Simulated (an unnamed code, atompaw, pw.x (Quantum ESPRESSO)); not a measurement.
pw.x on bcc Si: one setting changed

Potential: PAW, atompaw 4.2.0.5, PBE; core [Ne], reference 3s2 3p2; waves: 3s (bound): rc 2.25 bohr; 3s channel at -0.4 Ry: rc 2.25 bohr; 3p (bound): rc 2.10 bohr; 3p channel at 3.75 Ry: rc 2.25 bohr; 3d channel at 0.1 Ry: rc 2.25 bohr; 3d channel at 1 Ry: rc 2.25 bohr; local part: troulliermartins scheme with l = 3 at 0 Ry, radius 1.50 bohr; core correction: smooth core density matched at 2.00 bohr; augmentation: besselshape compensation charge, radius 2.20 bohr; PAW radius 2.25 bohr; waves and projectors: custom polynom2 7 10 vanderbiltortho.

The reference run (k-mesh 15³, cutoffs 40/400 Ry, Fermi–Dirac 0.01 Ry, mixing_beta 0.4, conv_thr 1e-9, no spin) gives 0.12 GPa at 14.593 Å³/atom, where all-electron LAPW gives 0.35 GPa. This run, with its own iteration cap, changes conv_thr to 1.0, a wrong or extreme entry chosen on purpose.

```
&control
  calculation='scf', prefix='x', pseudo_dir='./', outdir='./tmp', tstress=.true., disk_io='none'
/
&system
  ibrav=0, nat=1, ntyp=1, ecutwfc=40, ecutrho=400, nbnd=9,
  occupations='smearing', smearing='fd', degauss=0.01
/
&electrons
  conv_thr=1, mixing_beta=0.4, electron_maxstep=70
/
ATOMIC_SPECIES
Si 1.0 Si.UPF
CELL_PARAMETERS angstrom
  -1.53943562 1.53943562 1.53943562
  1.53943562 -1.53943562 1.53943562
  1.53943562 1.53943562 -1.53943562
ATOMIC_POSITIONS crystal
Si 0.0000 0.0000 0.0000
K_POINTS automatic
15 15 15 0 0 0
```

```bash
pw.x < Si.scf.in > Si.scf.out
```

How does the run end?

It converges in 1 iterations; the free energy moves by +5.8 meV/atom and the pressure by -2.76 GPa. The result is not a property of the crystal.

```
Message from routine setup:
     using ibrav=0 with symmetry is DISCOURAGED, use correct ibrav instead
     lattice parameter (alat)  =       5.0387  a.u.
     unit-cell volume          =      98.4784 (a.u.)^3
     number of electrons       =         4.00
     number of Kohn-Sham states=            9
     kinetic-energy cutoff     =      40.0000  Ry
     charge density cutoff     =     400.0000  Ry
     scf convergence threshold =      1.0E+00
     Exchange-correlation= SLA PW PBX PBC
     number of k points=   120  Fermi-Dirac smearing, width (Ry)=  0.0100
     iteration #  1     ecut=    40.00 Ry     beta= 0.40
     the Fermi energy is    10.5201 ev
!    total energy              =     -46.69001781 Ry
     estimated scf accuracy    <       0.00384509 Ry
     smearing contrib. (-TS)   =      -0.00185895 Ry
     The total energy is F=E-TS. E is the sum of the following terms:
     one-electron contribution =       5.03486557 Ry
     hartree contribution      =       0.02716415 Ry
     xc contribution           =      -2.51491951 Ry
     ewald contribution        =     -10.00782043 Ry
     one-center paw contrib.   =     -39.22744865 Ry
     convergence has been achieved in   1 iterations
          total   stress  (Ry/bohr**3)                   (kbar)     P=      -26.35
     Message from routine punch:
     Nothing written, as per user request (disk_io='none')
```

The run took about 4.3 s on one core of a shared host (Intel(R) Xeon(R) Platinum 8488C, 192 threads, 744 GiB, load 81).

Quantum ESPRESSO was version 7.5.
